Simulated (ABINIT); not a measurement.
Input of an ABINIT 10.8.3 (patched build) run:

Contents of run.py:

```python
import json, os
import numpy as np
from ase.units import GPa
from ase.calculators.abinit import Abinit, AbinitProfile
from ase import Atoms

atoms = Atoms(['Mo', 'P', 'P'],
              cell=[[1.51584, 0.87517, 5.97384], [-1.51584, 0.87517, 5.97384], [0.0, -1.75034, 5.97384]],
              scaled_positions=[[0.0, 0.0, 0.0], [0.76199, 0.76199, 0.76199], [0.23801, 0.23801, 0.23801]],
              pbc=True)

profile = AbinitProfile(command='abinit', pp_paths=[os.path.abspath('pseudos')])
params = dict(
    pps='pawxml', xc='PBE',
    ecut=544.2277,
    pawecutdg=1088.4554,
    pawxcdev=0,
    kptopt=1,
    ngkpt=[10, 10, 10],
    nshiftk=1,
    shiftk=[0.0, 0.0, 0.0],
    ixc=11,
    nband=16,
    occopt=3,
    tsmear=0.05,
    nstep=100,
    tolvrs=1e-09,
    prtwf=0,
    prtden=0,
)

atoms.calc = Abinit(profile=profile, directory='run', **params)
energy = atoms.get_potential_energy()
forces = atoms.get_forces()
stress = atoms.get_stress()
print(f'energy {energy:.6f} eV')
print('forces (eV/A)')
print(np.round(forces, 5))
print('stress (GPa, Voigt, tension positive)', np.round(stress / GPa, 4))
json.dump(dict(energy=energy, forces=forces.tolist(), stress=stress.tolist(), cell=atoms.cell.tolist(), frac=atoms.get_scaled_positions(wrap=False).tolist()), open('results.json', 'w'))
```

Potentials or basis: JTH PAW PBE v2.0.

Command:

```console
$ python run.py
```

(1) What does it give for the band gap on the k mesh?

(2) Predict the largest force.

## Answers

(1) none (metal or under the smearing width).

(2) 0.030 eV/Å.

Cost: the PBE single point behind this (3 atoms in its input) took 4.1 min (wall time) on one thread of Arm Neoverse V1. The host was shared, so the time is rough.
